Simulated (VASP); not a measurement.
Crystal: EuCl2.

```
CELL_PARAMETERS angstrom
0.00000 3.57117 3.57117
3.57117 0.00000 3.57117
3.57117 3.57117 0.00000
ATOMIC_POSITIONS crystal
Eu 0.00000 0.00000 0.00000
Cl 0.25000 0.25000 0.25000
Cl 0.75000 0.75000 0.75000
```

The cell comes from a database or a generator and needn't be the stable form of this composition.

Base run:

```yaml
Program: VASP 6.6.1
Functional: LDA
Potentials_or_basis: VASP PAW PBE potentials, release 64 (Eu, Cl)
Cutoff: 520 eV
k_mesh: 5 × 5 × 5
Occupations: gaussian, width 0.05 eV
Spin: collinear spin, ferromagnetic start
Starting_moments: "[7.0, 0.0, 0.0] μB"
Hubbard_terms: Eu f U = 5 eV
```

Its results: band gap on the k mesh 2.47 eV, indirect (least direct gap 2.51 eV); pressure -5.3 GPa; net moment 7.00 μB per cell; site moments Eu +6.76; Cl -0.02 μB.

Problem. The run is repeated on the same cell with these changes: hubbard terms from Eu f U = 5 eV to Eu f U = 3 eV; further incar settings from ALGO = Fast; EDIFF = 1e-06 to ALGO = Normal; EDIFF = 1e-06; NBANDS = 26. What comes out?

Solution. Band gap on the k mesh 1.71 eV, indirect (least direct gap 1.74 eV); pressure -5.4 GPa; net moment 7.00 μB per cell; site moments Eu +6.75; Cl -0.02 μB.

Caveats: the PAW data sets were made with another functional, which shifts forces and pressure a little; spin-orbit coupling is left out, which moves the levels of the heavy elements; an odd mesh through Γ misses points on the zone boundary, where band edges often lie; a cell with one magnetic atom can't hold antiferromagnetic order, which such compounds often take.

Of two timed runs behind this (LDA+U single point; inputs of 3 atoms), the shorter took 84 s of wall time and the longer 3.1 min, on one MPI rank of Intel Xeon Platinum 8259CL (Skylake/Cascade Lake). Launch command: `mpirun -np 1 vasp_std > vasp.out`. The hosts were shared with other jobs.
